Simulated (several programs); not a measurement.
What each method gives for MgSe (honeycomb monolayer)

MgSe (honeycomb monolayer), relaxed with r2SCAN in the unnamed code, was computed with several methods. In-plane lattice: a = 4.281 Å, b = 4.281 Å, γ = 120.0°; thickness between the outer nuclei 0.00 Å. Mg is surrounded by 3 Se at 2.47 Å; Se is surrounded by 3 Mg at 2.47 Å. All values are calculated for a non-magnetic cell, which may be hypothetical.

```yaml
crystal:
  lattice:
    - [4.28112, 0.00000, 0.00000]
    - [-2.14056, 3.70755, 0.00000]
    - [0.00000, 0.00000, 24.60000]
  atoms:
    - { symbol: Mg, position: [0.33333, 0.66667, 0.33333] }
    - { symbol: Se, position: [0.66667, 0.33333, 0.33333] }
```
Periodic in the plane only; c spans the vacuum.

Gaps and times are for a single point on this cell. Times are rough, from shared hosts (AMD EPYC 7R13 Processor; Arm Neoverse V2; NVIDIA H100 80GB HBM3). A dagger marks a closed or tiny gap in a crystal that DFT finds insulating: a failure of the method or a wrong SCF state. PM6 (MOPAC), PM7 (MOPAC), GFN1-xTB (tblite), GFN2-xTB (tblite) treat a cluster of cells at its zone centre, which samples few k points: where these miss a band edge, the gap comes out too large for that reason alone. Gaps from k meshes are read at a limited set of points (mesh, symmetry points, PBE's band edges), so each method's own least gap may be somewhat smaller. xTB and the PM methods were fitted mostly to molecules, and can miss a solid's gap by electronvolts. Minimal bases can be far off for gaps. Times of the plane-wave ladder aren't listed, since it ran on unlike processors and cards. GLLB-SC's gap includes the derivative discontinuity. d marks a direct gap, i an indirect one (no mark: not told apart), a dash a value that wasn't computed or didn't pass its checks.

| method | kind | gap (eV) | atoms computed | processor time |
| --- | --- | --- | --- | --- |
| PM7 (MOPAC) | semi-empirical | 2.74 | cluster | – |
| PM6 (MOPAC) | semi-empirical | 2.98 | cluster | – |
| GFN1-xTB (tblite) | tight binding | 0.11† | cluster | – |
| GFN2-xTB (tblite) | tight binding | 1.30 | cluster | – |
| light PBE (260 eV and a coarse mesh) | light plane-wave | 2.80 i | 2 | 2.5 s |
| PBE/single zeta (GPAW) | small basis | 2.47 i | 2 | – |
| LDA | semilocal | 2.59 i | 2 | – |
| PBE | semilocal | 2.80 i | 2 | – |
| PBE+SOC | semilocal | 2.80 i | 2 | – |
| LC-ωPBE | hybrid | 8.75 i | 2 | – |
| r2SCAN | semilocal | 3.50 i | 2 | – |
| HSE06 | hybrid | 3.81 i | 2 | – |
| Hartree-Fock | exact exchange | 8.97 i | 2 | – |
| PBE0 | hybrid | 4.52 i | 2 | – |
| HSE06+SOC | hybrid | 3.81 i | 2 | – |
| GLLB-SC (GPAW) | model potential | 6.12 | 2 | – |

Against HSE06 (3.81 eV) and with closed or daggered gaps left aside, the nearest gap at the points sampled is that of HSE06+SOC (0.00 eV) and the farthest that of Hartree-Fock (+5.16 eV). HSE06 is only a yardstick of convenience, and nearness to it can be luck.

Only the rows marked +SOC include spin-orbit coupling.
